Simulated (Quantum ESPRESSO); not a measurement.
## HgS under changes of volume

One of the cells (22.323 Å³/atom); the others are scaled copies at fixed shape and fractional positions:

```
CELL_PARAMETERS angstrom
3.84237 0.00000 0.00000
-1.92118 3.32759 0.00000
0.00000 0.00000 3.49178
ATOMIC_POSITIONS crystal
Hg 0.00000 0.00000 0.00000
S 0.33333 0.66667 0.50000
```

The cell was built by a generator and needn't be a form met in nature.

```yaml
Program: Quantum ESPRESSO 7.5
Functional: PBE
Potentials_or_basis: SSSP 1.3 efficiency PBE
Cutoff: 816 eV
Density_cutoff: 5987 eV
k_mesh: 8 × 8 × 8
Occupations: fermi-dirac, width 0.05 eV
Spin: no spin polarisation
```

| volume (Å³/atom) | energy over the lowest point (meV/atom) | pressure (GPa) |
| --- | --- | --- |
| 20.983 | 15.44 | 4.1 |
| 21.430 | 6.17 | 2.5 |
| 21.876 | 1.19 | 1.0 |
| 22.323 | 0.00 | -0.2 |
| 22.769 | ? | ? |
| 23.216 | 7.29 | -2.4 |
| 23.662 | 15.04 | -3.2 |

Task: What does the run at 22.769 Å³/atom give?

Result: Energy over the lowest point 2.16 meV/atom; pressure -1.4 GPa.

Worked out: A Birch-Murnaghan fit of order 3 (a polynomial in V^(-2/3)) to the other rows has its minimum at 22.25 Å³/atom with B0 = V·E''(V) = 61 GPa and B' = 5.1 at fixed shape and positions, which overstates the stiffness. It gives 2.16 meV/atom at 22.769 Å³/atom, against the run's 2.16, and -dE/dV = -1.3 GPa, against -1.4.

Energies are extrapolated to zero smearing.

Run times: 7 timed runs behind this (PBE single point; inputs of 2 atoms) took 2.3 to 3.1 min of wall time each (median 2.9 min), on one thread of Arm Neoverse V1. Launch command: `OMP_NUM_THREADS=1 pw.x -in pw.in > pw.out`. The hosts were shared with other jobs, which can slow a run.
